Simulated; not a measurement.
## LaN in the PbO-type structure

Computed with an electronic-structure code (plane waves, PAW, 420 eV cutoff): PBE, scalar-relativistic, no spin polarisation, 8×8×10 k-mesh, Gaussian smearing of 0.05 eV. The datasets are the program's generated set soft_2.

```
La N
1.0
     4.45725    0.00000    0.00000
     0.00000    4.45725    0.00000
     0.00000    0.00000    3.77139
La N
2 2
Direct
  0.50000 0.00000 0.25985
  0.00000 0.50000 0.74015
  0.00000 0.00000 0.00000
  0.50000 0.50000 0.00000
```

This is a trial structure; measured cells of the compound in the Crystallography Open Database are in space group Fm-3m (rock salt).

Cell and atoms are those of this level's equilibrium.

Elastic constants come from the stress of slightly strained cells with relaxed atoms, in GPa, Voigt order xx, yy, zz, yz, xz, xy in the Cartesian frame of the vectors above.

```
 57 182   6   0   0   0
182  57   6   0   0   0
  6   6  55   0   0   0
  0   0   0  15   0   0
  0   0   0   0  15   0
  0   0   0   0   0 119
```

Q: Is the crystal mechanically stable, and what are its polycrystalline moduli?

A: Unstable: the tensor has an eigenvalue of -125 GPa, so some strain lowers the energy and averaged moduli mean nothing. This holds for the static lattice at 0 K; thermal motion can hold such a phase at higher temperature.

It ran for 4 min on 2 threads of Arm Neoverse V2, with other jobs on the host, peak memory 0.58 GiB.

No spin–orbit coupling, a notable omission for heavy elements.
